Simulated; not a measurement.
Input

```yaml
crystal:
  lattice:
    - [2.9548536223, 0.0, 0.0]
    - [-1.4774268111, 2.5589783014, 0.0]
    - [0.0, 0.0, 9.4556022481]
  atoms:
    - { symbol: Ti, position: [0.0, 1.0, 0.0] }
    - { symbol: Ti, position: [0.0, 1.0, 0.5] }
    - { symbol: Ti, position: [0.3333333333, 0.6666666667, 0.25] }
    - { symbol: Ti, position: [0.6666666667, 0.3333333333, 0.75] }
hamiltonian:
  xc: revpbe
  pseudopotentials:
    kind: paw
    paw:
      Ti: "pseudopotentials/Ti.paw"
basis:
  ecutwfc: 420
  fft_grid_basis: typed
kpoints:
  mp_grid: { grid: [16, 16, 5], shift: [0, 0, 0] }
magnetization:
  spin_polarized: false
scf:
  occupations: { method: fermi_dirac, width: 0.1 }
```

and its output:

```
Engine: dft, aarch64-unknown-linux-gnu
Pseudopotentials: kind: paw
Pseudopotential: Ti, paw, valence charge 12, recommended cutoff 420 eV (normal) 
Functional definition: revPBE
  parameter kappa = 1.245
  parameter beta = 0.06672455060314922
  exchange = pbe_x(kappa = kappa, mu = beta*pi^2/3)
  correlation = pbe_c(beta = beta)
Crystal: 4 atoms, lattice volume = 71.498 Å³
Basis set: ecut = 420 eV, 1375 PW (Γ)
Bands: 29, of which v1, the nominal top of the filled ones, is band 24 counted from 1 (23 counted from 0)
Symmetry: 24 space group operations
Space group: P63/mmc (ITA 194), of the structure as read, at distance tolerance 4.2e-5 Å
k-points: 90 of 1280
Non-local potential: Ti, projectors of the file, l = 0: 3, l = 1: 2, l = 2: 3, l = 3: 1
PAW form: soft (Blöchl's): semilocal exchange-correlation on the pseudo side does not see the compensation charge
PAW frozen core: Ti, regenerated for the run's functional, and the local potential with it (the file was generated under x = pbe(κ = 0.804, μ = 0.2195149727645171), c = pbe(β = 0.06672455060314922))
PAW one-centre angular grid: Ti, 590 points (default); XC on 64 Gauss nodes
Initial density: superposition of atomic densities (neutral atoms: chi_scale 0, normalization atom), corrected by the library's trained network
Initial wavefunctions: pseudopotential atomic-orbital guess
Functional: x = revpbe(κ = 1.245, μ = 0.2195149727645171), c = pbe(β = 0.06672455060314922)
SCF iter   1: F=—  HF=-10011.092201 eV  |F-HF|=—  |Δ(HF+E_count)|=         —  Δρ=5.64e-3  dr2=4.38e-2  ethr=1.77e-3  ⟨swp⟩=4.3  Hψ=9947  notcnv=0
SCF iter   2: F=—  HF=-10011.089380 eV  |F-HF|=—  |Δ(HF+E_count)|=   2.82e-3  Δρ=2.56e-3  dr2=6.35e-3  ethr=9.12e-5  ⟨swp⟩=1.0  Hψ=3331  notcnv=0
SCF iter   3: F=—  HF=-10011.089504 eV  |F-HF|=—  |Δ(HF+E_count)|=   1.24e-4  Δρ=7.17e-4  dr2=3.09e-4  ethr=1.32e-5  ⟨swp⟩=2.1  Hψ=2926  notcnv=0
SCF iter   4: F=—  HF=-10011.089532 eV  |F-HF|=—  |Δ(HF+E_count)|=   2.82e-5  Δρ=1.01e-4  dr2=7.86e-6  ethr=6.45e-7  ⟨swp⟩=2.0  Hψ=3253  notcnv=0
SCF iter   5: F=—  HF=-10011.089529 eV  |F-HF|=—  |Δ(HF+E_count)|=   3.06e-6  Δρ=3.39e-5  dr2=6.33e-7  ethr=1.64e-8  ⟨swp⟩=2.3  Hψ=4001  notcnv=0
SCF iter   6: F=-10011.089529 eV  HF=-10011.089529 eV  |F-HF|=4.61e-8  |Δ(HF+E_count)|=   2.90e-8  Δρ=9.44e-6  dr2=7.13e-8  ethr=2.08e-10  ⟨swp⟩=3.0  Hψ=5617  notcnv=0
SCF 1 converged in 6 iterations: F = -10011.089529 eV  dr2 = 7.13e-8
SCF converged after 6 iterations
Free energy (F): -10011.089529 eV
Harris-Foulkes:  -10011.089529 eV  (|F-HF|=4.61e-8)
Internal energy: -10010.878351 eV  (E = F + TS)
E sigma→0 (E₀):  -10010.983940 eV
Entropy (-TS):   -0.211177 eV (-52.794 meV/atom)
Fermi energy:    12.933521 eV
--- Per-component energies (eV) ---
  E_band       = -650.432058
  E_kinetic    = 1086.963188
  E_local      = -3310.404505  (includes V_loc(G=0)·N_el)
  E_nonlocal   = 28.998070
  E_hartree    = 1355.910266
  E_xc         = -389.534972
  E_vxc        = -486.437895  (∫ρ·V_xc dr)
  E_paw        = -4201.892759  (= ΣΔE_a)
  E_vpaw       = -681.380521  (= ΣTr[D̂ρ^β])
  E_aug_tail   = 0.000491  (compensation charges beyond the density's cutoff)
  E_ewald      = -4580.766953
  E_core_change = -0.151179  (= ΣΔE_core)
  E_smearing   = -0.211177  (= −TS)
  E_closure    = -0.000000  (closes the sum)
  Σ components = -10011.089529   (vs F -10011.089529, Δ=0.00e0)
```

Time and hardware: the run behind this (4 atoms in its input) needed 3 s (wall time) on 2 threads of Arm Neoverse V2. The host was shared, so the time is rough. The program was a development build.
